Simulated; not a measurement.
All numbers below come from DFT PBE, scalar-relativistic, plane waves, PAW. Settings: cutoff 420 eV, Γ-centred meshes spaced at most about 0.3 Å⁻¹, and about 0.25 Å⁻¹ or finer for metals (2π included), Gaussian smearing. No spin polarisation.

All energies are static (0 K, no zero-point motion).

Two forms of Ca2RuO3 were relaxed alike.

A.

```
Ca Ru O
1.0
     3.37612    0.00000    0.00000
    -1.68806    2.92381    0.00000
     0.00000    0.00000    7.47772
Ca Ru O
2 1 3
Cartesian
  0.0000 1.9492 2.3346
  1.6881 0.9746 5.1432
  0.0000 0.0000 0.0000
  0.0000 1.9492 6.5268
  1.6881 0.9746 0.9509
  0.0000 0.0000 3.7389
```

B.

```
Ca Ru O
1.0
    -1.64697    1.87130    6.40681
     1.64697   -1.87130    6.40681
     1.64697    1.87130   -6.40681
Ca Ru O
2 1 3
Direct
  0.34540 0.34540 0.00000
  0.65460 0.65460 0.00000
  0.00000 0.00000 0.00000
  0.50000 0.00000 0.50000
  0.83404 0.83404 0.00000
  0.16596 0.16596 0.00000
```

**Question.** Which would you expect to be lower, and how large is the difference?

**Answer.** B is lower, by 80 meV/atom. A has space group P-3m1 (No. 164), 12.3 Å³/atom and a gap of 1.51 eV on its mesh; B has space group Immm (No. 71), 13.2 Å³/atom and no gap. Counting O atoms around Ca and Ru (those within 1.25 times the shortest such distance or 1.15 times the sum of covalent radii; a plus sign parts nearer from farther groups), A has Ca 6, Ru 6 and B has Ca 7, Ru 2+2. The lower one is the more open, so pressure narrows the difference. Both come from invented guesses.

Kohn–Sham gaps at this level usually fall short of measured ones. A magnetic state wasn't ruled out in cells without spin, among them Immm. Cells relaxed within their symmetry can be saddle points.
